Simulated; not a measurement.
Relaxed sheet of W₂CO₂ (a trial structure of the M2XT2 fcc type):

```yaml
crystal:
  lattice:
    - [3.09441, 0.00000, 0.00000]
    - [-1.54721, 2.67984, 0.00000]
    - [0.00000, 0.00000, 34.00000]
  periodic: [true, true, false]
  atoms:
    - { symbol: W, position: [0.33333, 0.66667, 0.53255] }
    - { symbol: W, position: [0.66667, 0.33333, 0.46745] }
    - { symbol: C, position: [0.00000, 0.00000, 0.50000] }
    - { symbol: O, position: [0.66667, 0.33333, 0.56610] }
    - { symbol: O, position: [0.33333, 0.66667, 0.43390] }
```

Level of theory: DFT PBE+D3(BJ), scalar-relativistic, plane waves, PAW. Settings: cutoff 420 eV, Γ-centred mesh 15×15×1 on the computed 5-atom cell, Gaussian smearing of 0.10 eV; no spin polarisation. The sheet is isolated along c (Coulomb cut-off).

Atoms relax at each strain; stress is positive in compression. Unstrained: gap none (metal or semimetal), thickness 4.495 Å.

**Question.** How does it respond to biaxial strain of -4, -2, +2, +4, +7 %?

**Answer.**
| strain (%) | ΔE (meV/cell) | σxx (N/m) | σyy (N/m) | gap | thickness (Å) |
| --- | --- | --- | --- | --- | --- |
| -4 | 344.3 | 13.78 | 13.78 | none (metal or semimetal) | 4.746 |
| -2 | 84.1 | 8.63 | 8.63 | none (metal or semimetal) | 4.586 |
| +2 | 78.5 | -7.20 | -7.20 | none (metal or semimetal) | 4.406 |
| +4 | 300.1 | -13.44 | -13.44 | none (metal or semimetal) | 4.326 |
| +7 | 870.6 | -20.57 | -20.57 | none (metal or semimetal) | 4.210 |

Spin-orbit coupling is left out, which matters for the bands of heavy elements. Spin polarisation was left out, and a magnetic state may lie lower.

Wall-clock times with 5 atoms in the input, where recorded: PBE+D3(BJ) relaxation (5 runs), 64 to 83 s each; PBE+D3(BJ) cell relaxation, 79 s. They ran on one thread (processor not recorded). This isn't a like-for-like benchmark. The program was a development build.
